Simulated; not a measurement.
Space group P-6m2 (No. 187). a = 3.780 Å, b = 3.780 Å, c = 8.855 Å, α = 90.00°, β = 90.00°, γ = 120.00°
| atom | site | symmetry | x | y | z |
| --- | --- | --- | --- | --- | --- |
| Cd | 1a | -6m2 | 0.0000 | 0.0000 | 0.0000 |
| O | 2g | 3m. | 0.0000 | 0.0000 | 0.5685 |
| O | 2i | 3m. | 0.6667 | 0.3333 | 0.5685 |
| O | 1c | -6m2 | 0.3333 | 0.6667 | 0.0000 |

Equation of state of this CdO$_{5}$ structure (not necessarily the ground state), with shape and atoms relaxed at each volume where symmetry leaves them free. It has no gap at any of these volumes. The calculation used DFT PBE, scalar-relativistic, plane waves, PAW.

Cutoff 420 eV; k points 12×12×4 on the computed 6-atom cell (Γ-centred); Gaussian smearing, width 0.10 eV; no spin polarisation.

```csv
V (Å³/atom),E − E(largest V) (meV/atom),P (GPa)
16.069,3.03,0.65
16.617,1.30,0.40
17.164,0.31,0.23
17.712,-0.24,0.12
18.260,-0.46,0.00
18.808,-0.47,-0.06
19.356,-0.32,-0.09
20.086,0.00,-0.14
```

Question: Fit a third-order Birch–Murnaghan equation, E = E0 + (9V0B0/16)·[(x − 1)³B0' + (x − 1)²(6 − 4x)] with x = (V0/V)^(2/3), to E(V).

Answer: V0 = 18.49 Å³/atom, B0 = 2 GPa, B0' = 15.0. B0' is unusual or poorly fixed by this range.

The cell holds layers, chains or molecules and no dispersion correction was added, so their binding is poorly described.

The slope of the tabulated pressures gives B = 2 GPa at V0, so the fit is only rough here.

The cell was found from a proposed guess, not taken from experiment.

Of two of the runs behind this (PBE cell relaxation; inputs of 6 atoms), the shorter took 59 s of wall time and the longer 2.1 min, on one thread of Intel Xeon at 2.5 GHz (Skylake/Cascade Lake). Launch command: `dft run input.yaml --threads 1 --pin off --max-ram 2560MiB --backend cpu --events-out ev --progress --plain --runs-dir out`. The hosts were shared, and the program was a development build.
